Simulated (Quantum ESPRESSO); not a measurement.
# LiH (Fm-3m): zone-centre phonons

Aim: the zone-centre modes of LiH (Fm-3m).

Calculated with Quantum ESPRESSO 7.5; DFT LDA, scalar-relativistic, plane waves, PseudoDojo norm-conserving pseudopotentials.

The database entry behind the starting cell differs from later determinations by our own check (the deuteride, about 0.2 % short), so it need not match the best structure at ambient conditions.

### 1. The structure

The structure is cubic, space group Fm-3m (No. 225). Conventional cell: a = 4.074 Å, b = 4.074 Å, c = 4.074 Å, α = 90.00°, β = 90.00°, γ = 90.00°. Nearest to Li lie 6 H at 2.04 Å. Nearest to H lie 6 Li at 2.04 Å. Farther neighbours are not listed.

### 2. A probe with smearing

Before anything dear is run, a loose run with smearing shows whether this is a metal and how far the cell is from rest.

Contents of probe.in:

```
&control
   calculation = 'scf'
   prefix = 'x'
   outdir = './tmp'
   pseudo_dir = './pseudo'
   tprnfor = .true.
   tstress = .true.
   verbosity = 'high'
/
&system
   ibrav = 2
   celldm(1) = 7.69779937
   nat = 2
   ntyp = 2
   ecutwfc = 81.0
   occupations = 'smearing'
   smearing = 'gaussian'
   degauss = 0.01
/
&electrons
   conv_thr = 1.0d-07
   mixing_beta = 0.7
   electron_maxstep = 100
/
ATOMIC_SPECIES
 Li      6.9400  Li.upf
 H       1.0080  H.upf
ATOMIC_POSITIONS crystal
 Li     0.000000000   0.000000000   0.000000000
 H      0.500000000   0.500000000   0.500000000
K_POINTS automatic
 8 8 8 0 0 0
```

Command:

```console
$ OMP_NUM_THREADS=1 mpirun -n 4 pw.x -nk 4 -in probe.in > probe.out
```

The program printed:

```text
[banners, grids, parts of the stress and lines that vanish by symmetry left out]
Program PWSCF v.7.5
     bravais-lattice index     =            2
     lattice parameter (alat)  =       7.6978  a.u.
[...]
kinetic-energy cutoff     =      81.0000  Ry
     charge density cutoff     =     324.0000  Ry
     scf convergence threshold =      1.0E-07
[...]
Exchange-correlation= SLA  PW   NOGX NOGC
                           (   1   4   0   0   0   0   0)
[...]
48 Sym. Ops., with inversion, found
[...]
(     0          1          0      )
                  (     0          0          1      )
[...]
(  0.0000000  1.0000000  0.0000000 )
                  (  0.0000000  0.0000000  1.0000000 )
[...]
(     1          0         -1      )
                  (     0          0         -1      )
[...]
(  0.0000000 -1.0000000  0.0000000 )
[...]
(     0          1         -1      )
                  (     0          1          0      )
[...]
( -1.0000000  0.0000000  0.0000000 )
                  (  0.0000000  1.0000000  0.0000000 )
[...]
number of k points=    29  Gaussian smearing, width (Ry)=  0.0100
[...]
End of self-consistent calculation
[...]
the Fermi energy is     1.4755 ev
!    total energy              =     -15.44807269 Ry
[...]
convergence has been achieved in   4 iterations
[...]
atom    1 type  1   force =     0.00000000    0.00000000    0.00000000
     atom    2 type  2   force =    -0.00000000   -0.00000000   -0.00000000
[...]
Total force =     0.000000     Total SCF correction =     0.000000
[...]
total   stress  (Ry/bohr**3)                   (kbar)     P=      -40.65
[...]
XML data file, charge density, pseudopotentials, collected wavefunctions

   JOB DONE.
```

Run time: 1 s. Hardware: 4 MPI ranks of Arm Neoverse V2, shared host.

Numbers from this step:

```
volume per atom   : 8.449 Å³
pressure          : -4.065 GPa
gap on the k-mesh : 2.660 eV
```

A gap of 2.7 eV opens on this mesh, so the crystal is taken as an insulator; the start stands at -4.1 GPa.

### 3. Relaxing the cell and atoms

The relaxation runs at a cutoff a fifth above that of the response, since stress converges more slowly with the basis than frequencies do. Forces and stress are brought to rest with tight thresholds.

Contents of relax.in:

```
&control
   calculation = 'vc-relax'
   prefix = 'x'
   outdir = './tmp'
   pseudo_dir = './pseudo'
   tprnfor = .true.
   tstress = .true.
   forc_conv_thr = 2.0d-05
   etot_conv_thr = 1.0d-07
   nstep = 40
/
&system
   ibrav = 2
   celldm(1) = 7.69779937
   nat = 2
   ntyp = 2
   ecutwfc = 97
   occupations = 'fixed'
   nbnd = 4
/
&electrons
   conv_thr = 1.0d-11
   mixing_beta = 0.7
   electron_maxstep = 100
/
&ions
/
&cell
   press_conv_thr = 0.2
/
ATOMIC_SPECIES
 Li      6.9400  Li.upf
 H       1.0080  H.upf
ATOMIC_POSITIONS crystal
 Li     0.000000000   0.000000000   0.000000000
 H      0.500000000   0.500000000   0.500000000
K_POINTS automatic
 10 10 10 0 0 0
```

Command:

```console
$ OMP_NUM_THREADS=1 mpirun -n 4 pw.x -nk 4 -in relax.in > relax.out
```

The program printed:

```text
[banners, grids, parts of the stress and lines that vanish by symmetry left out]
[banner, memory and clock lines left out]
Program PWSCF v.7.5

[...]
kinetic-energy cutoff     =      97.0000  Ry
     charge density cutoff     =     388.0000  Ry
     scf convergence threshold =      1.0E-11
[...]
energy convergence thresh.=      1.0E-07
     force convergence thresh. =      2.0E-05
     press convergence thresh. =      2.0E-01
     Exchange-correlation= SLA  PW   NOGX NOGC
                           (   1   4   0   0   0   0   0)
[...]
48 Sym. Ops., with inversion, found
[...]
number of k points=    47
[...]
End of self-consistent calculation
[...]
highest occupied, lowest unoccupied level (ev):     0.3798    3.0395
!    total energy              =     -15.44808858 Ry
[...]
convergence has been achieved in   7 iterations
[...]
atom    1 type  1   force =     0.00000000    0.00000000    0.00000000
     atom    2 type  2   force =     0.00000000    0.00000000   -0.00000000
     Total force =     0.000000     Total SCF correction =     0.000000
[...]
total   stress  (Ry/bohr**3)                   (kbar)     P=      -40.76
[...]
number of bfgs steps    =   0
[...]
CELL_PARAMETERS (alat=  7.69779937)
[...]
ATOMIC_POSITIONS (crystal)
Li               0.0000000000        0.0000000000        0.0000000000
H                0.5000000000        0.5000000000        0.5000000000
[...]
New effective cutoffs (rho, wfc):  391.82   98.33
[...]
End of self-consistent calculation
[...]
highest occupied, lowest unoccupied level (ev):     0.4855    3.1277
!    total energy              =     -15.44869588 Ry
[...]
convergence has been achieved in   4 iterations
[...]
atom    1 type  1   force =    -0.00000000    0.00000000   -0.00000000
     atom    2 type  2   force =    -0.00000000   -0.00000000    0.00000000
     Total force =     0.000000     Total SCF correction =     0.000000
[...]
total   stress  (Ry/bohr**3)                   (kbar)     P=      -35.08
[...]
number of bfgs steps    =   1
[...]
WARNING: bfgs curvature condition failed, Theta= 0.942
[...]
CELL_PARAMETERS (alat=  7.69779937)
[...]
ATOMIC_POSITIONS (crystal)
Li              -0.0000000000       -0.0000000000        0.0000000000
H                0.5000000000        0.5000000000        0.5000000000
[...]
New effective cutoffs (rho, wfc):  400.15  100.42
[...]
End of self-consistent calculation
[...]
highest occupied, lowest unoccupied level (ev):     0.6500    3.2642
!    total energy              =     -15.44941422 Ry
[...]
convergence has been achieved in   5 iterations
[...]
atom    1 type  1   force =    -0.00000000   -0.00000000   -0.00000000
     atom    2 type  2   force =     0.00000000    0.00000000    0.00000000
     Total force =     0.000000     Total SCF correction =     0.000000
[...]
total   stress  (Ry/bohr**3)                   (kbar)     P=      -25.62
[...]
number of bfgs steps    =   2
[...]
CELL_PARAMETERS (alat=  7.69779937)
[...]
ATOMIC_POSITIONS (crystal)
[...]
New effective cutoffs (rho, wfc):  413.15  103.68
[...]
End of self-consistent calculation
[...]
Total force =     0.000000     Total SCF correction =     0.000000
[...]
total   stress  (Ry/bohr**3)                   (kbar)     P=       -9.03
[...]
number of bfgs steps    =   3
[...]
CELL_PARAMETERS (alat=  7.69779937)
[...]
ATOMIC_POSITIONS (crystal)
[...]
New effective cutoffs (rho, wfc):  420.15  105.44
[...]
End of self-consistent calculation
[...]
highest occupied, lowest unoccupied level (ev):     1.0527    3.5947
!    total energy              =     -15.45009434 Ry
[...]
convergence has been achieved in   5 iterations
[...]
atom    1 type  1   force =     0.00000000    0.00000000   -0.00000000
     atom    2 type  2   force =    -0.00000000   -0.00000000   -0.00000000
     Total force =     0.000000     Total SCF correction =     0.000000
[...]
total   stress  (Ry/bohr**3)                   (kbar)     P=        0.84
[...]
number of bfgs steps    =   4
[...]
CELL_PARAMETERS (alat=  7.69779937)
[...]
ATOMIC_POSITIONS (crystal)
[...]
New effective cutoffs (rho, wfc):  419.56  105.29
[...]
End of self-consistent calculation
[...]
highest occupied, lowest unoccupied level (ev):     1.0407    3.5849
!    total energy              =     -15.45009493 Ry
[...]
convergence has been achieved in   4 iterations
[...]
atom    1 type  1   force =    -0.00000000   -0.00000000    0.00000000
     atom    2 type  2   force =    -0.00000000   -0.00000000    0.00000000
     Total force =     0.000000     Total SCF correction =     0.000000
[...]
total   stress  (Ry/bohr**3)                   (kbar)     P=       -0.02
[...]
number of bfgs steps    =   5
[...]
small trust_radius: resetting bfgs history
[...]
CELL_PARAMETERS (alat=  7.69779937)
[...]
ATOMIC_POSITIONS (crystal)
[...]
New effective cutoffs (rho, wfc):  419.56  105.29
[...]
End of self-consistent calculation
[...]
highest occupied, lowest unoccupied level (ev):     1.0407    3.5849
!    total energy              =     -15.45009493 Ry
[...]
convergence has been achieved in   2 iterations
[...]
atom    1 type  1   force =    -0.00000000   -0.00000000    0.00000000
     atom    2 type  2   force =     0.00000000    0.00000000    0.00000000
     Total force =     0.000000     Total SCF correction =     0.000000
[...]
total   stress  (Ry/bohr**3)                   (kbar)     P=       -0.02
[...]
bfgs converged in   7 scf cycles and   6 bfgs steps
[...]
End of BFGS Geometry Optimization
     Final enthalpy           =     -15.4500949253 Ry
     File ./tmp/x.bfgs deleted, as requested
[...]
CELL_PARAMETERS (alat=  7.69779937)
[...]
ATOMIC_POSITIONS (crystal)
Li              -0.0000000000        0.0000000000        0.0000000000
H                0.5000000000        0.5000000000        0.5000000000
[...]
Final scf calculation at the relaxed structure.
[...]
kinetic-energy cutoff     =      97.0000  Ry
     charge density cutoff     =     388.0000  Ry
     scf convergence threshold =      1.0E-13
[...]
press convergence thresh. =      2.0E-01
     Exchange-correlation= SLA  PW   NOGX NOGC
                           (   1   4   0   0   0   0   0)
[...]
48 Sym. Ops., with inversion, found
[...]
number of k points=    47
[...]
End of self-consistent calculation
[...]
highest occupied, lowest unoccupied level (ev):     1.0407    3.5849
!    total energy              =     -15.45009154 Ry
[...]
convergence has been achieved in   8 iterations
[...]
atom    1 type  1   force =     0.00000000    0.00000000    0.00000000
     atom    2 type  2   force =     0.00000000    0.00000000    0.00000000
     Total force =     0.000000     Total SCF correction =     0.000000
[...]
total   stress  (Ry/bohr**3)                   (kbar)     P=       -0.01
[...]
XML data file, charge density, pseudopotentials, collected wavefunctions
```

The job ended after 7.1 s (4 MPI ranks).

The steps of the relaxation:

| step | energy less that of the first step (eV) | largest force (eV/Å) | pressure (GPa) | volume (Å³) |
| --- | --- | --- | --- | --- |
| 1 | 0.0000 | 0.0000 | -4.08 | 16.90 |
| 2 | -0.0083 | 0.0000 | -3.51 | 16.55 |
| 3 | -0.0180 | 0.0000 | -2.56 | 16.04 |
| 4 | -0.0263 | 0.0000 | -0.90 | 15.28 |
| 5 | -0.0273 | 0.0000 | 0.08 | 14.90 |
| 6 | -0.0273 | 0.0000 | 0.00 | 14.94 |
| 7 | -0.0273 | 0.0000 | 0.00 | 14.94 |
| 8 | -0.0273 | 0.0000 | 0.00 | 14.94 |

| conventional cell, symmetrised | before | after | change |
| --- | --- | --- | --- |
| a (Å) | 4.074 | 3.909 | -4.0 % |
| b (Å) | 4.074 | 3.909 | -4.0 % |
| c (Å) | 4.074 | 3.909 | -4.0 % |
| volume (Å³/atom) | 8.45 | 7.47 | -11.6 % |

Final coordinates:

```xyz
2
Lattice="-1.9546 0.0000 1.9546 0.0000 1.9546 1.9546 -1.9546 1.9546 0.0000" Properties=species:S:1:pos:R:3 pbc="T T T"
Li    0.0000    0.0000    0.0000
H    -1.9546    1.9546    1.9546
```

The last row of the table of steps is pw.x's closing run on a basis chosen anew for the final cell, so its energy can jump.

This step gave:

```yaml
volume_per_atom: 7.468 Å³
pressure: -0.001 GPa
gap_on_the_k_mesh: 2.544 eV
```

The volume changes by -11.6 % from the cell with which this run began.

### 4. Ground state

Perturbation theory inherits every error of the wavefunctions, so the threshold is set near the limit of the arithmetic. With a gap, occupations are fixed, which also allows the response to an electric field.

Contents of scf.in:

```
&control
   calculation = 'scf'
   prefix = 'x'
   outdir = './tmp'
   pseudo_dir = './pseudo'
   tprnfor = .true.
   tstress = .true.
/
&system
   ibrav = 2
   celldm(1) = 7.38748336
   nat = 2
   ntyp = 2
   ecutwfc = 81.0
   occupations = 'fixed'
   nbnd = 4
/
&electrons
   conv_thr = 1.0d-12
   mixing_beta = 0.7
   electron_maxstep = 100
/
ATOMIC_SPECIES
 Li      6.9400  Li.upf
 H       1.0080  H.upf
ATOMIC_POSITIONS crystal
 Li     0.000000000   0.000000000   0.000000000
 H      0.500000000   0.500000000   0.500000000
K_POINTS automatic
 12 12 12 0 0 0
```

Command:

```console
$ OMP_NUM_THREADS=1 mpirun -n 4 pw.x -nk 4 -in scf.in > scf.out
```

The program printed:

```text
[banners, grids, parts of the stress and lines that vanish by symmetry left out]
[banner, memory and clock lines left out]
Program PWSCF v.7.5

[...]
kinetic-energy cutoff     =      81.0000  Ry
     charge density cutoff     =     324.0000  Ry
     scf convergence threshold =      1.0E-12
[...]
Exchange-correlation= SLA  PW   NOGX NOGC
                           (   1   4   0   0   0   0   0)
[...]
48 Sym. Ops., with inversion, found
[...]
number of k points=    72
[...]
End of self-consistent calculation
[...]
highest occupied, lowest unoccupied level (ev):     1.0406    3.5849
!    total energy              =     -15.45008735 Ry
[...]
convergence has been achieved in   8 iterations
[...]
atom    1 type  1   force =     0.00000000    0.00000000    0.00000000
     atom    2 type  2   force =    -0.00000000   -0.00000000   -0.00000000
     Total force =     0.000000     Total SCF correction =     0.000000
[...]
total   stress  (Ry/bohr**3)                   (kbar)     P=       -0.03
[...]
XML data file, charge density, pseudopotentials, collected wavefunctions
```

Elapsed: 1.7 s, on 4 MPI ranks.

Read from the output:

```yaml
pressure: -0.003000 GPa
```

The cell stands at -0.0030 GPa, close enough for phonons.

(Continued in part 2 of 4.)

[Host names and launcher messages were left out of these logs when they were recorded.]

[Logs are printed without paths, hosts, clocks, repeated set-up lines and the standing remarks that a program may print on its own settings, such as how far it seeks lower states.]

[Hosts, paths, dates, database ids (printed as entryN), source tags and the programs' standing remarks are cut or masked in the printed files.]
